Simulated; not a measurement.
## Two states of Ba2FeWO6

```yaml
crystal:
  lattice:
    - [8.17643, 0.00000, 0.00000]
    - [0.17452, -5.79813, 0.00000]
    - [0.00000, 0.00000, 18.86040]
  atoms:
    - { symbol: Ba, position: [0.63492, 0.86798, 0.54932] }
    - { symbol: Ba, position: [0.15810, 0.84290, 0.54206] }
    - { symbol: W, position: [0.39573, 0.36706, 0.54653] }
    - { symbol: O, position: [0.39494, 0.60845, 0.46444] }
    - { symbol: O, position: [0.62114, 0.39936, 0.54888] }
    - { symbol: O, position: [0.88416, 0.68190, 0.45068] }
    - { symbol: O, position: [0.14843, 0.37976, 0.54544] }
    - { symbol: O, position: [0.87831, 0.10510, 0.45605] }
    - { symbol: O, position: [0.41729, 0.16594, 0.47921] }
    - { symbol: Fe, position: [0.92995, 0.40070, 0.53809] }
```

Level: PBE, dipole correction along c; 420 eV; 3×3×1 Γ-centred mesh; fermi-dirac occupations (width 0.1 eV); the program, fixed geometry.

State A: O6 up, O8 up, Fe10 up (collinear spin). State B: no moments (no spin polarisation).

Problem. Compare the two self-consistent states.

Solution. State A is lower by 155.7 meV an atom at zero smearing; in free energy at this smearing B lies +143.1 meV an atom from A.

```csv
state,free energy (meV/atom),largest moment in a small sphere (μB),net moment (μB/cell),gap on mesh (eV),pressure (GPa),largest force (eV/Å)
A,0.0,2.82,4.09,0.15,-1.6,7.66
B,143.1,0.00,0.00,0.05 (under the smearing),-2.1,7.79
```

Origin: a slab in vacuum, so it need not be a known compound. Caveats: the exchange-correlation potential is rough where the density is thin; semilocal functionals often miss the gap of such magnets; the k mesh is coarse if the cell is a metal; atoms or cell far from equilibrium; the gap is not wide against the smearing; stress is the mean over slab and vacuum.

Time and hardware: of two timed runs behind this (inputs of 10 atoms), the shorter needed 42 s of wall time and the longer 60 s, on 4 threads (processor not recorded). The program was a development build.
